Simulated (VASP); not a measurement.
CeO: single point with PBE+U

The system is CeO.

```
Ce O
1.0
     0.00000    1.42242    7.86078
    -2.46371    0.00000    0.00000
     0.00000   -1.42242    3.93039
Ce O
2 2
Direct
  0.50000 0.00000 0.50000
  0.00000 0.50000 0.50000
  0.00000 0.00000 0.00000
  0.50000 0.50000 0.00000
```

The cell comes from a database or a generator and needn't be the stable form of this composition.

```json
{
 "Program": "VASP 6.6.1",
 "Task": "single point",
 "Functional": "PBE",
 "Potentials or basis": "VASP PAW PBE potentials, release 64 (Ce, O)",
 "Cutoff": "520 eV",
 "k mesh": "7 × 11 × 12",
 "Occupations": "fermi-dirac, width 0.05 eV",
 "Spin": "collinear spin, antiferromagnetic start",
 "Starting moments": "[1.0, -1.0, 0.0, 0.0] μB",
 "Hubbard terms": "Ce f U = 3 eV"
}
```

```yaml
Pressure: 149.2 GPa
Band_gap_on_the_k_mesh: none (metal or under the smearing width)
Net_moment: 0.00 μB per cell
Valence_electrons_inside_the_program's_atomic_spheres: Ce 11.54; O 5.02
```

Stress tensor (GPa, compression positive):
```
242.78   0.00   0.00
  0.00 236.62  -0.13
  0.00  -0.13 -31.68
```

Levels at points of the mesh, in eV from the Fermi level:
Spin up:
| k point | band 14 | band 15 | band 16 | band 17 | band 18 | band 19 | band 20 | band 21 | band 22 | band 23 |
| --- | --- | --- | --- | --- | --- | --- | --- | --- | --- | --- |
| (0.00, 0.00, 0.00) | -2.83 | -1.46 | -1.30 | -1.30 | -0.63 | -0.63 | 0.70 | 0.93 | 1.37 | 1.58 |
| (0.00, 0.00, 0.50) | -3.55 | -2.19 | -1.98 | -0.73 | -0.73 | 0.36 | 0.88 | 1.14 | 1.37 | 1.50 |
Spin down:
```tsv
k point	band 15	band 16	band 17	band 18	band 19	band 20	band 21	band 22
(0.00, 0.00, 0.00)	-1.46	-1.30	-1.30	-0.63	-0.63	0.70	0.93	1.37
(0.00, 0.00, 0.50)	-2.19	-1.98	-0.73	-0.73	0.36	0.88	1.14	1.37
```

Eigenvalues of the final occupation matrices:
```tsv
site	spin	trace	eigenvalues
site 1 f	1	0.77	0.04 0.04 0.04 0.09 0.09 0.13 0.33
site 1 f	2	0.77	0.04 0.04 0.04 0.09 0.09 0.13 0.33
site 2 f	1	0.77	0.04 0.04 0.04 0.09 0.09 0.13 0.33
site 2 f	2	0.77	0.04 0.04 0.04 0.09 0.09 0.13 0.33
```

It took 7.9 min on 1 thread of Intel(R) Xeon(R) 6975P-C (Granite Rapids), on a shared host, peak memory 0.59 GiB.

Caveat: the magnetic or orbital state may not be the lowest; the pressure on the cell as given is tens of GPa; spin-orbit coupling is left out, which moves the levels of the heavy elements. The state reached can hang on the start; a lower one may exist.
